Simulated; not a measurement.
**Two states of NaMnIn2S4**

```xyz
8
Lattice="5.8266 3.3684 -0.0011 -1.9310 3.3491 -0.0041 1.9447 1.1161 6.7480" Properties=species:S:1:pos:R:3 pbc="T T T"
In    5.7431    3.5092    0.0784
In    3.8812    4.6613    6.6378
Na    5.7080    5.6054    3.4952
Mn    2.0834    5.4984    3.5553
S     2.1553    3.3207    5.6405
S     3.9878    6.6656    5.0146
S     0.1385    4.5296    1.4789
S     4.0890    4.4975    1.5785
```

Level: r2SCAN; 500 eV; 3×5×3 (shifted by 0, 0.5, 0 steps) mesh; fermi-dirac occupations (width 0.0795 eV); the program, fixed geometry.

State A: no moments (no spin polarisation). State B: Mn4 up (collinear spin).

Problem. Compare the two self-consistent states.

Solution. State B is lower by 460.8 meV an atom at zero smearing; in free energy at this smearing B lies -462.3 meV an atom from A.

```json
{"state": "A", "free energy (meV/atom)": "462.3", "largest moment in a small sphere (μB)": "0.00", "net moment (μB/cell)": "0.00", "gap on mesh (eV)": "0.22", "pressure (GPa)": "-3.2", "largest force (eV/Å)": "3.51"}
{"state": "B", "free energy (meV/atom)": "0.0", "largest moment in a small sphere (μB)": "4.50", "net moment (μB/cell)": "4.80", "gap on mesh (eV)": "metal", "pressure (GPa)": "0.2", "largest force (eV/Å)": "3.58"}
```

Origin: a cell with a point defect, so it need not be a known compound. Caveats: semilocal functionals often miss the gap of such magnets; the k mesh is coarse if the cell is a metal; atoms or cell far from equilibrium; the gap is not wide against the smearing.

Of two timed runs behind this (inputs of 8 atoms), the shorter needed 32 s of wall time and the longer 70 s, on one thread (processor not recorded). Launch command: `dft run input.yaml --threads 1 --pin off --max-ram 2560MiB --backend cpu --events-out ev --progress --plain --runs-dir out`. The program was a development build.
